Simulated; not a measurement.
These are results of DFT PBE, scalar-relativistic, plane waves, PAW, not measurements. Each cell gets a short relaxation within its symmetry: 420 eV, a coarse mesh through Γ, smearing of 0.2 eV, at most 16 steps to 0.08 eV/Å and 0.8 GPa. No spin polarisation. Energies are free energies per atom, good to about 0.1 eV/atom between metallic cells, end volumes are rough, and groups of ends are read at 0.1 Å.

Two trial cells of PC, not yet relaxed:

Cell 1.

```
CELL_PARAMETERS angstrom
3.30447 0.00000 0.00000
-1.65224 2.86176 0.00000
0.00000 0.00000 14.70585
ATOMIC_POSITIONS crystal
P 0.00000 0.00000 0.17351
P 0.00000 0.00000 0.67351
P 0.00000 0.00000 0.32649
P 0.00000 0.00000 0.82649
C 0.66667 0.33333 0.10660
C 0.33333 0.66667 0.60660
C 0.66667 0.33333 0.39340
C 0.33333 0.66667 0.89340
```

Cell 2.

```
CELL_PARAMETERS angstrom
0.00000 2.59694 2.79171
2.55780 0.00000 2.79171
2.55780 2.59694 0.00000
ATOMIC_POSITIONS crystal
P 0.50000 0.50000 0.50000
C 0.00000 0.00000 0.00000
```

Problem. Compare their energies before and after the relaxation.

Solution. As given, cell 1 is lower by 1.34 eV/atom. Relaxed, cell 1 is lower by 0.64 eV/atom, so the order holds. Cell 1 goes from P6_3/mmc at 17.4 Å³/atom to P6_3/mmc at 13.5 Å³/atom and gains 1.00 eV/atom. Cell 2 goes from Fmmm at 18.5 Å³/atom to Fm-3m at 9.0 Å³/atom and gains 1.70 eV/atom. The closest pair in cell 1 goes from P–C at 2.15 Å to P–C at 1.77 Å. The closest pair in cell 2 goes from P–C at 2.56 Å to P–C at 2.08 Å. At the end: counting C atoms around P (those within 1.25 times the shortest such distance or 1.15 times the sum of covalent radii, 1.27 where that leaves under three), cell 1 has P 3 and cell 2 has P 6. Cell 1 holds P–P pairs (shortest 2.32 Å); in cell 2 the shortest P–P distance is 2.94 Å.

No dispersion correction is applied, so the spacing and binding between layers, chains or molecules are poorly described (P6_3/mmc), and this can change margins and order among such cells.

Of two of the runs behind this (PBE cell relaxation; inputs of 2 to 8 atoms), the shorter took 7.3 s of wall time and the longer 10 s, on one thread of Intel Xeon Platinum 8488C (Sapphire Rapids). Launch command: `dft run input.yaml --threads 1 --pin off --max-ram 2560MiB --backend cpu --events-out ev --progress --plain --runs-dir out`. The hosts were shared, so the times are rough. The program was a development build.
